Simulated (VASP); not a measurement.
# WS2 in VASP: density of states with PBE+D3(BJ)

Aim: the density of states of WS2 with PBE+D3(BJ).

Program: VASP 6.6.1. These are calculated values, not measurements. Logs are shortened: lines on timing, memory, paths and dates and some standing lists are left out, and cuts for length are marked.

## (1) Starting point

The cell holds a slab with vacuum, 3 atoms: a = 3.168 Å, b = 3.168 Å, c = 32.000 Å, α = 90.00°, β = 90.00°, γ = 120.00°.

The cell was built by a generator and needn't be a form met in nature.

## (2) Density of states, PBE+D3(BJ)

Contents of POSCAR:

```
WS2
1.0
    3.1682884517      0.0000000000      0.0000000000
   -1.5841442259      2.7438182857      0.0000000000
    0.0000000000      0.0000000000     32.0000000000
W S
1 2
Direct
    0.0000000000      0.0000000000      0.5000000000
    0.3333333333      0.6666666667      0.5497824584
    0.6666666667      0.3333333333      0.4502175416
```

Contents of INCAR.step1:

```
SYSTEM = WS2
PREC = Accurate
ENCUT = 520
EDIFF = 1E-6
ISMEAR = 0
SIGMA = 0.1
LREAL = .FALSE.
LASPH = .TRUE.
NELM = 100
ALGO = Fast
ISIF = 2
LWAVE = .FALSE.
LCHARG = .TRUE.
LMAXMIX = 4
LDIPOL = .TRUE.
IDIPOL = 3
DIPOL = 0.5 0.5 0.500
GGA = PE
IVDW = 12
NBANDS = 20
```

Contents of KPOINTS.step1:

```
regular mesh
0
G
  15 15 1
  0 0 0
```

Contents of INCAR.step2:

```
SYSTEM = WS2
PREC = Accurate
ENCUT = 520
EDIFF = 1E-6
ISMEAR = -5
SIGMA = 0.1
LREAL = .FALSE.
LASPH = .TRUE.
NELM = 100
ALGO = Fast
ISIF = 2
LWAVE = .FALSE.
LCHARG = .FALSE.
LMAXMIX = 4
LDIPOL = .TRUE.
IDIPOL = 3
DIPOL = 0.5 0.5 0.500
GGA = PE
IVDW = 12
LORBIT = 10
NBANDS = 20
NEDOS = 2001
ICHARG = 11
```

Contents of KPOINTS.step2:

```
regular mesh
0
G
  23 23 1
  0 0 0
```

Potentials or basis: VASP PAW PBE potentials, release 64 (W_sv, S).

Command:

```
> cat potpaw_PBE.64/W_sv/POTCAR potpaw_PBE.64/S/POTCAR > POTCAR
> cp INCAR.step1 INCAR
> cp KPOINTS.step1 KPOINTS
> mpirun -np 1 vasp_std > vasp.out
> cp INCAR.step2 INCAR
> cp KPOINTS.step2 KPOINTS
> mpirun -np 1 vasp_std > vasp.out
```

OUTCAR:

```text
SYSTEM = WS2
   PREC = Accurate
   ENCUT = 520
   EDIFF = 1E-6
   ISMEAR = -5
   LREAL = .FALSE.
   LASPH = .TRUE.
   NELM = 100
   ISIF = 2
   GGA = PE
   IVDW = 12
   LORBIT = 10
   ICHARG = 11
 IVDW          = 12

 ion  position               nearest neighbor table
   1  0.000  0.000  0.500-   2 2.43   3 2.43   3 2.43   2 2.43   3 2.43   2 2.43
   2  0.333  0.667  0.550-   1 2.43   1 2.43   1 2.43
   3  0.667  0.333  0.450-   1 2.43   1 2.43   1 2.43

  LATTYP: Found a hexagonal cell.
 ALAT       =     3.1682884517
 C/A-ratio  =    10.1000904709

  Lattice vectors:

 A1 = (   3.1682884517,   0.0000000000,   0.0000000000)
 A2 = (  -1.5841442259,   2.7438182857,   0.0000000000)
 A3 = (   0.0000000000,   0.0000000000,  32.0000000000)

Analysis of symmetry for initial positions (statically):
=====================================================================
 Subroutine PRICEL returns:
 Original cell was already a primitive cell.

 Routine SETGRP: Setting up the symmetry group for a
 hexagonal supercell.

 Subroutine GETGRP returns: Found 12 space group operations
 (whereof 12 operations were pure point group operations)
 out of a pool of 24 trial point group operations.

The static configuration has the point symmetry D_3d.

Analysis of symmetry for dynamics (positions and initial velocities):
=====================================================================
 Subroutine PRICEL returns:
 Original cell was already a primitive cell.

 Routine SETGRP: Setting up the symmetry group for a
 hexagonal supercell.

 Subroutine GETGRP returns: Found 12 space group operations
 (whereof 12 operations were pure point group operations)
 out of a pool of 24 trial point group operations.

The dynamic configuration has the point symmetry D_3d.

 Subroutine INISYM returns: Found 12 space group operations
 (whereof 12 operations are pure point group operations),
 and found     1 'primitive' translations

----------------------------------------------------------------------------------------

                                     Primitive cell

  volume of cell :     278.1826

  direct lattice vectors                    reciprocal lattice vectors
     3.168288452  0.000000000  0.000000000     0.315627827  0.182227811  0.000000000
    -1.584144226  2.743818286  0.000000000     0.000000000  0.364455622  0.000000000
     0.000000000  0.000000000 32.000000000     0.000000000  0.000000000  0.031250000

[... 100 lines left out ...]
   EMIN   =  10.00;   EMAX   =-10.00  energy-range for DOS
   EFERMI =   0.00;   METHOD = LEGACY
   ISMEAR =    -5;   SIGMA  =   0.10  broadening in eV -4-tet -1-fermi 0-gaus
   EFERMI_NEDOS =   21; number of points for ismear=-14 and -15
   IALGO  =     68    algorithm
   IMIX   =      4    mixing-type and parameters
     AMIX     =   0.40;   BMIX     =  1.00
     AMIX_MAG =   1.60;   BMIX_MAG =  1.00
  volume/ion in A,a.u.               =      92.73       625.76
  Fermi-wavevector in a.u.,A,eV,Ry     =   0.742944  1.403960  7.509945  0.551965
  Thomas-Fermi vector in A             =   1.837942
   LORBIT       =     10    0 simple, 1 ext, 2 COOP (PROOUT), +10 PAW based schemes
   GGA     = PE    functional components
   LHFCALC =     F    Hartree Fock is set to
   AEXX    =    0.0000 exact exchange contribution
   IVDW    =    12    specifies the selected vdW correction
   LEPSILON=     F    determine dielectric tensor
   LRPA    =     F    only Hartree local field effects (RPA)
 non-spin polarized calculation
 RMM-DIIS sequential band-by-band and
 Fermi weights with tetrahedron method with Bloechl corrections
  energy-cutoff  :      520.00
  volume of cell :      278.18
 maximum number of plane-waves:      7534
 NGX is ok and might be reduce to    24

 number of electron      25.9999997 magnetization

 dipolmoment           0.000000      0.000000      0.000000 electrons x Angstroem

 Free energy of the ion-electron system (eV)
  ---------------------------------------------------
  ext. energy  EPLUGINS =         0.00000000
  ---------------------------------------------------
  free energy    TOTEN  =       -22.77460689 eV

  energy without entropy =      -22.77460689  energy(sigma->0) =      -22.77460689

 E-fermi :  -2.4063     XC(G=0):  -2.4641

 val. band max:       -2.4337781225   @ k =   0.3478   0.2609   0.0000
 cond. band min:      -2.4381632045   @ k =   0.1739   0.1739   0.0000
 fundamental gap:     -0.0043850820
 Fermi energy:        -2.4063402250

 k-point     1 :       0.0000    0.0000    0.0000
  band No.  band energies     occupation
      1     -77.4129      2.00000
      2     -41.5531      2.00000
      3     -41.5398      2.00000
      4     -41.5397      2.00000
      5     -17.9796      2.00000
      6     -16.5044      2.00000
[... 541 lines left out ...]
     19       2.4707      0.00000
     20       2.9034      0.00000

 [... further k-points ...]

------------------------ aborting loop because EDIFF is reached ----------------------------------------

 vacuum level on the upper side and lower side of the slab       (xc-potential included)        -0.006        -0.006

 Edisp (eV)   -0.92327

 E8    (eV) :    -0.4160

  FORCE on cell =-STRESS in cart. coord.  units (eV):
  Direction    XX          YY          ZZ          XY          YZ          ZX
  --------------------------------------------------------------------------------------
  -------------------------------------------------------------------------------------
  Total       0.01048     0.01048     0.03246    -0.00000    -0.00000     0.00000
  in kB       0.06038     0.06038     0.18692    -0.00000    -0.00000     0.00000
  external pressure =        0.10 kB  Pullay stress =        0.00 kB

 VOLUME and BASIS-vectors are now :
 -----------------------------------------------------------------------------
  energy-cutoff  :      520.00
  volume of cell :      278.18
      direct lattice vectors                 reciprocal lattice vectors
     3.168288452  0.000000000  0.000000000     0.315627827  0.182227811  0.000000000
    -1.584144226  2.743818286  0.000000000     0.000000000  0.364455622  0.000000000
     0.000000000  0.000000000 32.000000000     0.000000000  0.000000000  0.031250000

 POSITION                                       TOTAL-FORCE (eV/Angst)
 -----------------------------------------------------------------------------------
      0.00000      0.00000     16.00000         0.000000      0.000000      0.000000
     -0.00000      1.82921     17.59304        -0.000000      0.000000     -0.015137
      1.58414      0.91461     14.40696         0.000000     -0.000000      0.015137
 -----------------------------------------------------------------------------------
    total drift:                               -0.000000      0.000000      0.000000

  FREE ENERGIE OF THE ION-ELECTRON SYSTEM (eV)
  ---------------------------------------------------
  free  energy   TOTEN  =       -23.6978800667 eV

  energy  without entropy=      -23.6978800667  energy(sigma->0) =      -23.69788007

 vacuum level on the upper side and lower side of the slab         2.401         2.401

 total charge

# of ion       s       p       d       tot
------------------------------------------
    1        2.321   6.320   3.350  11.990
    2        1.361   2.344   0.000   3.705
    3        1.361   2.344   0.000   3.705
--------------------------------------------------
tot          5.043  11.007   3.350  19.400
```

OSZICAR.step1:

```text
N       E                     dE             d eps       ncg     rms          rms(c)
DAV:   1     0.185209895489E+03    0.18521E+03   -0.12638E+04  1336   0.971E+02
DAV:   2    -0.581757727264E+01   -0.19103E+03   -0.18582E+03  1504   0.215E+02
DAV:   3    -0.239748405553E+02   -0.18157E+02   -0.18009E+02  1500   0.672E+01
[... 13 lines left out ...]
RMM:  17    -0.227769286797E+02   -0.28698E-04   -0.37952E-06  1119   0.875E-03    0.295E-03
RMM:  18    -0.227769569293E+02   -0.28250E-04   -0.11590E-06  1001   0.568E-03    0.209E-03
RMM:  19    -0.227769681818E+02   -0.11252E-04   -0.73463E-07   986   0.386E-03    0.294E-03
RMM:  20    -0.227769722131E+02   -0.40313E-05   -0.15741E-07   808   0.207E-03    0.715E-04
RMM:  21    -0.227769728204E+02   -0.60739E-06   -0.61952E-08   602   0.133E-03
   1 F= -.23700246E+02 E0= -.23696435E+02  d E =-.762222E-02
```

Wall time 4.1 min (1 thread of Intel Xeon Platinum 8488C (Sapphire Rapids), shared host); peak memory 0.53 GiB.

Results:

| Item | Value |
| --- | --- |
| Valence electrons inside the program's atomic spheres | W 11.99; S 3.71 |
| Dispersion energy per atom | -0.308 eV |

States per cell in windows of 1 eV (zero at the Fermi level; states under -8 eV left out):
| from (eV) | total | W1_d | S2_p | S3_p | W1_s | W1_p | S2_s |
| --- | --- | --- | --- | --- | --- | --- | --- |
| -8.0 | 0.53 | 0.07 | 0.07 | 0.07 | 0.05 | 0.00 | 0.01 |
| -7.0 | 1.50 | 0.24 | 0.21 | 0.21 | 0.10 | 0.02 | 0.03 |
| -6.0 | 2.77 | 0.52 | 0.45 | 0.45 | 0.04 | 0.09 | 0.02 |
| -5.0 | 3.17 | 0.79 | 0.54 | 0.54 | 0.03 | 0.07 | 0.04 |
| -4.0 | 2.43 | 0.42 | 0.48 | 0.48 | 0.02 | 0.09 | 0.02 |
| -3.0 | 1.62 | 0.29 | 0.32 | 0.32 | 0.01 | 0.05 | 0.01 |
| -2.0 | 1.37 | 0.53 | 0.19 | 0.19 | 0.01 | 0.02 | 0.00 |
| -1.0 | 0.89 | 0.40 | 0.11 | 0.11 | 0.00 | 0.01 | 0.00 |
| 0.0 | 1.89 | 0.89 | 0.23 | 0.23 | 0.01 | 0.01 | 0.01 |
| 1.0 | 1.40 | 0.99 | 0.07 | 0.07 | 0.01 | 0.00 | 0.00 |
| 2.0 | 2.10 | 1.22 | 0.12 | 0.12 | 0.02 | 0.01 | 0.02 |
| 3.0 | 1.63 | 0.70 | 0.19 | 0.19 | 0.00 | 0.01 | 0.02 |
| 4.0 | 1.72 | 0.45 | 0.08 | 0.08 | 0.08 | 0.02 | 0.02 |
| 5.0 | 2.27 | 0.15 | 0.07 | 0.07 | 0.18 | 0.03 | 0.03 |
| 6.0 | 2.09 | 0.14 | 0.07 | 0.07 | 0.12 | 0.06 | 0.02 |
| 7.0 | 0.87 | 0.05 | 0.02 | 0.02 | 0.00 | 0.06 | 0.01 |

Caveat: tetrahedron occupations give inexact forces and stress in metals.
